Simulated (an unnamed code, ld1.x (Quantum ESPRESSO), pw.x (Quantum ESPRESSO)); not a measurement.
## Equation-of-state test of one PAW potential (iron (Fe))

Fe (Z = 26), PAW, made with ld1.x (Quantum ESPRESSO) 7.5 (PBE, scalar-relativistic). Core [Ne], reference 3s2 3p6 3d6 4s1.5 4p0.5. Waves: 3s (bound): rcut 1.30, rcutus 1.45 bohr; 4s (bound): rcut 1.30, rcutus 1.45 bohr; 3p (bound): rcut 1.25, rcutus 1.70 bohr; 4p (bound): rcut 1.25, rcutus 1.70 bohr; 3d (bound): rcut 1.30, rcutus 1.70 bohr; 3d channel at -0.2 Ry: rcut 1.30, rcutus 1.70 bohr. Local part: all-electron potential smoothed inside 1.40 bohr (lloc = -1). Core correction: Bessel-smoothed model core, default radius (core density twice the valence density). Augmentation charge: BESSEL, radius 1.20 bohr.

Crystal test: bcc Fe in pw.x 7.5, no spin, 17³ k-points, Fermi–Dirac smearing 0.01 Ry, cutoffs 70/560 Ry. The lattice is a test structure that the element need not adopt, and mesh and smearing are coarse. Spin polarisation and strong correlation are left out, which matters for this element.

pw.x input:

```
&control
  calculation='scf', prefix='x', pseudo_dir='./', outdir='./tmp', tstress=.true., disk_io='low'
/
&system
  ibrav=0, nat=1, ntyp=1, ecutwfc=70, ecutrho=560, nbnd=16,
  occupations='smearing', smearing='fd', degauss=0.01
/
&electrons
  conv_thr=1e-09, mixing_beta=0.4, electron_maxstep=70
/
ATOMIC_SPECIES
Fe 1.0 Fe.UPF
CELL_PARAMETERS angstrom
  -1.38142994 1.38142994 1.38142994
  1.38142994 -1.38142994 1.38142994
  1.38142994 1.38142994 -1.38142994
ATOMIC_POSITIONS crystal
Fe 0.0000 0.0000 0.0000
K_POINTS automatic
17 17 17 0 0 0
```

```bash
pw.x < Fe.scf.in > Fe.scf.out
```

Problem. How does the run end?

Solution. Failed (cdiaghg: S matrix not positive definite). The atomic test gives a lowest overlap eigenvalue of -0.03 in the s channel. The ghost test of this file was not conclusive. Its overlap operator is not positive definite. Atomic configuration tests: test run stopped at test 4 of 7 (negative rho). The log shows:

```
Message from routine setup:
     using ibrav=0 with symmetry is DISCOURAGED, use correct ibrav instead
     lattice parameter (alat)  =       4.5216  a.u.
     unit-cell volume          =      71.1612 (a.u.)^3
     number of electrons       =        16.00
     number of Kohn-Sham states=           16
     kinetic-energy cutoff     =      70.0000  Ry
     charge density cutoff     =     560.0000  Ry
     scf convergence threshold =      1.0E-09
     Exchange-correlation= SLA  PW   PBX  PBC
     number of k points=   165  Fermi-Dirac smearing, width (Ry)=  0.0100
     iteration #  1     ecut=    70.00 Ry     beta= 0.40
     total energy              =    -329.26360259 Ry
     estimated scf accuracy    <       0.12317763 Ry
     iteration #  2     ecut=    70.00 Ry     beta= 0.40
     total energy              =    -329.28623788 Ry
     estimated scf accuracy    <       0.02058729 Ry
     iteration #  3     ecut=    70.00 Ry     beta= 0.40
     total energy              =    -329.29095562 Ry
     estimated scf accuracy    <       0.00207363 Ry
     iteration #  4     ecut=    70.00 Ry     beta= 0.40
     Error in routine cdiaghg (45):
     S matrix not positive definite
```
